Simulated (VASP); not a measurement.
AlP:

```xyz
4
Lattice="3.8700 0.0000 0.0000 0.0000 5.4730 0.0000 0.0000 0.0000 3.8700" Properties=species:S:1:pos:R:3 pbc="T T T"
Al    0.0000    0.0000    0.0000
Al    1.9350    2.7365    1.9350
P     0.0000    1.3682    1.9350
P     1.9350    4.1047    0.0000
```

The cell was built by a generator and isn't the measured one.

```yaml
Program: VASP 6.6.1
Task: relaxation of cell and atoms
Functional: PBE
Potentials_or_basis: VASP PAW PBE potentials, release 64 (Al, P)
Cutoff: 600 eV
k_mesh: 6 × 5 × 6
Occupations: gaussian, width 0.02 eV
Spin: no spin polarisation
```

At the start: pressure 1.5 GPa; volume 20.49 Å³/atom.

Where does the relaxation end?

Over 6 steps the energy falls by 9.9 meV/atom and the volume is 20.87 Å³/atom (+1.8 %); space group Imm2 (No. 44, to 0.05 Å).

Step by step:
| step | energy change (eV) | largest force (eV/Å) | pressure (GPa) | volume (Å³) |
| --- | --- | --- | --- | --- |
| 1 | 0.0000 | 0.0000 | 1.54 | 81.97 |
| 2 | -0.0213 | 0.0000 | 0.66 | 82.76 |
| 3 | -0.0220 | 0.0000 | 0.63 | 82.79 |
| 4 | -0.0258 | 0.0000 | 0.48 | 82.93 |
| 5 | -0.0368 | 0.0000 | 0.07 | 83.37 |
| 6 | -0.0395 | 0.0000 | -0.03 | 83.48 |

Final structure:
```
Al P
1.0
     3.86997    0.00000    0.00000
     0.00000    5.47297    0.00000
     0.00000    0.00000    3.94133
Al P
2 2
Direct
  0.00000 0.00000 0.00000
  0.50000 0.50000 0.50000
  0.00000 0.25000 0.50000
  0.50000 0.75000 0.00000
```

Caveat: the run breaks the cell's symmetry a little.

Timing: the PBE cell relaxation behind this (4 atoms in its input) needed 18 s of wall time on 4 MPI ranks of Intel Xeon 6975P-C (Granite Rapids). Launch command: `mpirun -np 4 vasp_std > vasp.out`. The host was shared with other jobs, which can slow a run.
